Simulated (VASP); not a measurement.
# MgSe in VASP: notebook

One slab, MgSe, is run at these levels: PBE; tasks: work function.

All numbers are computed with VASP 6.6.1; they aren't measurements. Logs are shortened: lines on timing, memory, paths and dates and some standing lists are left out, and cuts for length are marked.

**1. The structure**

The cell holds a slab with vacuum, 8 atoms: a = 3.854 Å, b = 3.854 Å, c = 22.175 Å, α = 90.00°, β = 90.00°, γ = 90.00°.

The cell was built by a generator and needn't be a form met in nature.

**2. Work function, PBE**

INCAR

```
  PREC = Accurate
  ENCUT = 520
  EDIFF = 1E-7
  ISMEAR = 0
  SIGMA = 0.03
  LREAL = F
  LASPH = T
  NELM = 100
  ALGO = Normal
  ISIF = 2
  LWAVE = F
  LCHARG = T
  LDIPOL = T
  IDIPOL = 3
  DIPOL = 0.5 0.5 0.500
  GGA = PE
  LVHAR = T
  LVACPOTAV = T
  KPAR = 2
```

KPOINTS

```
regular mesh
0
Gamma
  7 7 1
```

POSCAR

```
MgSe                                    
1.0
    3.8537320000      0.0000000000      0.0000000000
    0.0000000000      3.8537320000      0.0000000000
    0.0000000000      0.0000000000     22.1750000000
  Mg              Se            
     4     4
Direct
     1.0000000000000000    1.0000000000000000    0.3211085287648283
     0.5000000000000000    0.5000000000000000    0.4315615907168914
     0.0000000000000000    0.0000000000000000    0.5684384092831084
     0.5000000000000000    0.5000000000000000    0.6788914712351718
     0.5000000000000000    0.5000000000000000    0.3075325456190816
     0.0000000000000000    0.0000000000000000    0.4402176169292782
     0.5000000000000000    0.5000000000000000    0.5597823830707216
     0.0000000000000000    0.0000000000000000    0.6924674543809185
```

Potentials or basis: VASP PAW PBE potentials, release 64 (Mg, Se).

On the command line:

```
> cat potpaw_PBE.64/Mg/POTCAR potpaw_PBE.64/Se/POTCAR > POTCAR
> mpirun -np 2 vasp_std > vasp.out
```

OUTCAR:

```text
PREC = Accurate
   ENCUT = 520
   EDIFF = 1E-7
   ISMEAR = 0
   LREAL = F
   LASPH = T
   NELM = 100
   ISIF = 2
   GGA = PE

 ion  position               nearest neighbor table
   1  0.000  0.000  0.321-   6 2.64   5 2.74   5 2.74   5 2.74   5 2.74
   2  0.500  0.500  0.432-   6 2.73   6 2.73   6 2.73   6 2.73   5 2.75   7 2.84
   3  0.000  0.000  0.568-   7 2.73   7 2.73   7 2.73   7 2.73   8 2.75   6 2.84
   4  0.500  0.500  0.679-   7 2.64   8 2.74   8 2.74   8 2.74   8 2.74
   5  0.500  0.500  0.308-   1 2.74   1 2.74   1 2.74   1 2.74   2 2.75
   6  0.000  0.000  0.440-   1 2.64   2 2.73   2 2.73   2 2.73   2 2.73   3 2.84
   7  0.500  0.500  0.560-   4 2.64   3 2.73   3 2.73   3 2.73   3 2.73   2 2.84
   8  0.000  0.000  0.692-   4 2.74   4 2.74   4 2.74   4 2.74   3 2.75

  LATTYP: Found a simple tetragonal cell.
 ALAT       =     3.8537320000
 C/A-ratio  =     5.7541624586

  Lattice vectors:

 A1 = (   3.8537320000,   0.0000000000,   0.0000000000)
 A2 = (   0.0000000000,   3.8537320000,   0.0000000000)
 A3 = (   0.0000000000,   0.0000000000,  22.1750000000)

Analysis of symmetry for initial positions (statically):
=====================================================================
 Subroutine PRICEL returns:
 Original cell was already a primitive cell.

 Routine SETGRP: Setting up the symmetry group for a
 simple tetragonal supercell.

 Subroutine GETGRP returns: Found 16 space group operations
 (whereof  8 operations were pure point group operations)
 out of a pool of 16 trial point group operations.

The static configuration has the point symmetry C_4v.
 The point group associated with its full space group is D_4h.

Analysis of symmetry for dynamics (positions and initial velocities):
=====================================================================
 Subroutine PRICEL returns:
 Original cell was already a primitive cell.

 Routine SETGRP: Setting up the symmetry group for a
 simple tetragonal supercell.

 Subroutine GETGRP returns: Found 16 space group operations
 (whereof  8 operations were pure point group operations)
 out of a pool of 16 trial point group operations.

The dynamic configuration has the point symmetry C_4v.
 The point group associated with its full space group is D_4h.

 Subroutine INISYM returns: Found 16 space group operations
 (whereof  8 operations are pure point group operations),
 and found     1 'primitive' translations

----------------------------------------------------------------------------------------

                                     Primitive cell

  volume of cell :     329.3265

  direct lattice vectors                    reciprocal lattice vectors
     3.853732000  0.000000000  0.000000000     0.259488724  0.000000000  0.000000000
     0.000000000  3.853732000  0.000000000     0.000000000  0.259488724  0.000000000
     0.000000000  0.000000000 22.175000000     0.000000000  0.000000000  0.045095829

  length of vectors
     3.853732000  3.853732000 22.175000000     0.259488724  0.259488724  0.045095829

  position of ions in fractional coordinates (direct lattice)
     0.000000000  0.000000000  0.321108529
     0.500000000  0.500000000  0.431561591
     0.000000000  0.000000000  0.568438409
     0.500000000  0.500000000  0.678891471
     0.500000000  0.500000000  0.307532546
     0.000000000  0.000000000  0.440217617
     0.500000000  0.500000000  0.559782383
     0.000000000  0.000000000  0.692467454

  ion indices of the primitive-cell ions
   primitive index   ion index
                 1           1
                 2           2
                 3           3
                 4           4
                 5           5
                 6           6
                 7           7
                 8           8

----------------------------------------------------------------------------------------

 KPOINTS: regular mesh

Automatic generation of k-mesh.
 Grid dimensions read from file:
 generate k-points for:    7    7    1

 Generating k-lattice:

  Cartesian coordinates                     Fractional coordinates (reciprocal lattice)
     0.037069818  0.000000000  0.000000000     0.142857143  0.000000000  0.000000000
     0.000000000  0.037069818  0.000000000     0.000000000  0.142857143  0.000000000
     0.000000000  0.000000000  0.045095829     0.000000000  0.000000000  1.000000000

  Length of vectors
     0.037069818  0.037069818  0.045095829

  Shift w.r.t. Gamma in fractional coordinates (k-lattice)
     0.000000000  0.000000000  0.000000000

 Subroutine IBZKPT returns following result:
 ===========================================

 Found     10 irreducible k-points:

 Following reciprocal coordinates:
            Coordinates               Weight
  0.000000  0.000000  0.000000      1.000000
  0.142857  0.000000  0.000000      4.000000
  0.285714  0.000000  0.000000      4.000000
  0.428571  0.000000  0.000000      4.000000
  0.142857  0.142857  0.000000      4.000000
  0.285714  0.142857  0.000000      8.000000
  0.428571  0.142857  0.000000      8.000000
  0.285714  0.285714  0.000000      4.000000
  0.428571  0.285714  0.000000      8.000000
  0.428571  0.428571  0.000000      4.000000
   k-points           NKPTS =     10   k-points in BZ     NKDIM =     10   number of bands    NBANDS=     21
   number of dos      NEDOS =    301   number of ions     NIONS =      8
   total plane-waves  NPLWV = 151200
   dimension x,y,z NGX =    30 NGY =   30 NGZ =  168
   dimension x,y,z NGXF=    60 NGYF=   60 NGZF=  336
   ions per type =               4   4
   NGX,Y,Z   is equivalent  to a cutoff of  12.94, 12.94, 12.59 a.u.
   NGXF,Y,Z  is equivalent  to a cutoff of  25.88, 25.88, 25.19 a.u.
 SYSTEM =  unknown system
   PREC   = accura    normal or accurate (medium, high low for compatibility)
   ISTART =      0    job   : 0-new  1-cont  2-samecut
   ICHARG =      2    charge: 1-file 2-atom 10-const
   ISPIN  =      1    spin polarized calculation?
   LNONCOLLINEAR =      F non collinear calculations
   LSORBIT =      F    spin-orbit coupling
   LASPH  =      T    aspherical Exc in radial PAW
   ENCUT  =  520.0 eV  38.22 Ry    6.18 a.u.   7.17  7.17 41.23*2*pi/ulx,y,z
   NELM   =    100;   NELMIN=  2; NELMDL= -5     # of ELM steps
   EDIFF  = 0.1E-06   stopping-criterion for ELM
   LREAL  =      F    real-space projection
   EDIFFG = 0.1E-05   stopping-criterion for IOM
   NSW    =      0    number of steps for IOM
   IBRION =     -1    ionic relax: 0-MD 1-quasi-New 2-CG
   NFREE  =      0    steps in history (QN), initial steepest desc. (CG)
   ISIF   =      2    stress and relaxation
   ISYM   =      2    0-nonsym 1-usesym 2-fastsym
   POTIM  = 0.5000    time-step for ionic-motion
   TEBEG  =    0.0;   TEEND  =   0.0 temperature during run
   PSTRESS=    0.0 pullay stress
   NELECT =      32.0000    total number of electrons
   NUPDOWN=      -1.0000    fix difference up-down
   EMIN   =  10.00;   EMAX   =-10.00  energy-range for DOS
   EFERMI =   0.00;   METHOD = LEGACY
   ISMEAR =     0;   SIGMA  =   0.03  broadening in eV -4-tet -1-fermi 0-gaus
   EFERMI_NEDOS =   21; number of points for ismear=-14 and -15
   IALGO  =     38    algorithm
   IMIX   =      4    mixing-type and parameters
     AMIX     =   0.40;   BMIX     =  1.00
     AMIX_MAG =   1.60;   BMIX_MAG =  1.00
  volume/ion in A,a.u.               =      41.17       277.80
  Fermi-wavevector in a.u.,A,eV,Ry     =   0.752632  1.422268  7.707085  0.566455
  Thomas-Fermi vector in A             =   1.849887
   LORBIT       =      0    0 simple, 1 ext, 2 COOP (PROOUT), +10 PAW based schemes
   GGA     = PE    functional components
   LHFCALC =     F    Hartree Fock is set to
   AEXX    =    0.0000 exact exchange contribution
   IVDW    =     0    specifies the selected vdW correction
   LEPSILON=     F    determine dielectric tensor
   LRPA    =     F    only Hartree local field effects (RPA)
 non-spin polarized calculation
 Gauss-broadening in eV      SIGMA  =   0.03
  energy-cutoff  :      520.00
  volume of cell :      329.33
 maximum number of plane-waves:      8898
 NGX is ok and might be reduce to    30
   NGX = 15   NGY = 15   NGZ = 83

 dipolmoment           0.000000      0.000000     -0.000000 electrons x Angstroem

 number of electron      32.0000005 magnetization

 dipolmoment           0.000000      0.000000      0.000000 electrons x Angstroem

 Free energy of the ion-electron system (eV)
  ---------------------------------------------------
  ext. energy  EPLUGINS =         0.00000000
  ---------------------------------------------------
  free energy    TOTEN  =       -29.42289870 eV

  energy without entropy =      -29.42289870  energy(sigma->0) =      -29.42289870

 E-fermi :  -1.0566     XC(G=0):  -5.3092

 val. band max:       -1.2310579333   @ k =   0.1429   0.0000   0.0000
 cond. band min:       0.9999535124   @ k =   0.4286   0.4286   0.0000
 fundamental gap:      2.2310114457
 Fermi energy:        -1.0566475297

 k-point     1 :       0.0000    0.0000    0.0000
  band No.  band energies     occupation
      1     -13.7805      2.00000
      2     -13.3074      2.00000
      3     -12.8906      2.00000
      4     -12.6465      2.00000
      5      -4.9396      2.00000
      6      -3.9881      2.00000
[... 13 lines left out ...]
     20       2.4349      0.00000
     21       3.1827      0.00000

 k-point     2 :       0.1429    0.0000    0.0000
  band No.  band energies     occupation
      1     -13.6734      2.00000
      2     -13.2198      2.00000
      3     -12.8237      2.00000
      4     -12.6128      2.00000
      5      -4.8648      2.00000
      6      -4.2329      2.00000
[... 13 lines left out ...]
     20       2.8498      0.00000
     21       3.8354      0.00000
[... 151 lines left out ...]
      5      -5.0430      2.00000
      6      -4.9976      2.00000
[... 13 lines left out ...]
     20       2.6679      0.00000
     21       4.0548      0.00000

 k-point    10 :       0.4286    0.4286    0.0000
  band No.  band energies     occupation
      1     -12.6014      2.00000
      2     -12.5517      2.00000
      3     -12.2296      2.00000
      4     -12.2278      2.00000
      5      -4.9635      2.00000
      6      -4.9596      2.00000
[... 13 lines left out ...]
     20       2.2556      0.00000
     21       3.4211      0.00000

------------------------ aborting loop because EDIFF is reached ----------------------------------------

  FORCE on cell =-STRESS in cart. coord.  units (eV):
  Direction    XX          YY          ZZ          XY          YZ          ZX
  --------------------------------------------------------------------------------------
  -------------------------------------------------------------------------------------
  Total       -1.1495846     -1.1495846      0.0424989      0.0000000      0.0000000      0.0000000
  in kB       -5.5927432     -5.5927432      0.2067576      0.0000000      0.0000000      0.0000000
  external PRESSURE =      -3.6595763 kB  Pullay stress =       0.0000000 kB

 VOLUME and BASIS-vectors are now :
 -----------------------------------------------------------------------------
  energy-cutoff  :      520.00
  volume of cell :      329.33
      direct lattice vectors                 reciprocal lattice vectors
     3.853732000  0.000000000  0.000000000     0.259488724  0.000000000  0.000000000
     0.000000000  3.853732000  0.000000000     0.000000000  0.259488724  0.000000000
     0.000000000  0.000000000 22.175000000     0.000000000  0.000000000  0.045095829

 POSITION                                       TOTAL-FORCE (eV/Angst)
 -----------------------------------------------------------------------------------
      0.00000      0.00000      7.12058        -0.000000      0.000000      0.008677
      1.92687      1.92687      9.56988        -0.000000     -0.000000     -0.009254
      0.00000      0.00000     12.60512         0.000000      0.000000      0.009254
      1.92687      1.92687     15.05442         0.000000      0.000000     -0.008677
      1.92687      1.92687      6.81953         0.000000      0.000000     -0.007341
      0.00000      0.00000      9.76183         0.000000      0.000000     -0.009503
      1.92687      1.92687     12.41317         0.000000     -0.000000      0.009503
      0.00000      0.00000     15.35547         0.000000      0.000000      0.007341
 -----------------------------------------------------------------------------------
    total drift:                               -0.000000      0.000000      0.000000

  FREE ENERGIE OF THE ION-ELECTRON SYSTEM (eV)
  ---------------------------------------------------
  free  energy   TOTEN  =       -29.4228987030 eV

  energy  without entropy=      -29.4228987030  energy(sigma->0) =      -29.42289870

 vacuum level on the upper side and lower side of the slab         4.197         4.197
```

Run time: 90 s. Hardware: 2 MPI ranks of Intel Xeon Platinum 8259CL at 2.50GHz (Skylake/Cascade Lake), shared host; peak memory 0.37 GiB.

Results:

- Free energy: -29.4229 eV
- Largest force: 0.010 eV/Å
- Band gap on the k mesh: 2.23 eV, indirect (least direct gap 2.35 eV)
- Ionisation potential of the upper face: 5.43 eV

Forces in eV/Å, atoms in the order of the input:
```
Mg   0.000  0.000  0.009
Mg   0.000  0.000 -0.009
Mg   0.000  0.000  0.009
Mg   0.000  0.000 -0.009
Se   0.000  0.000 -0.007
Se   0.000  0.000 -0.010
Se   0.000  0.000  0.010
Se   0.000  0.000  0.007
```

Expect the measured gap to be larger: semilocal functionals such as PBE lack the derivative discontinuity.

(Continued in part 2 of 2.)
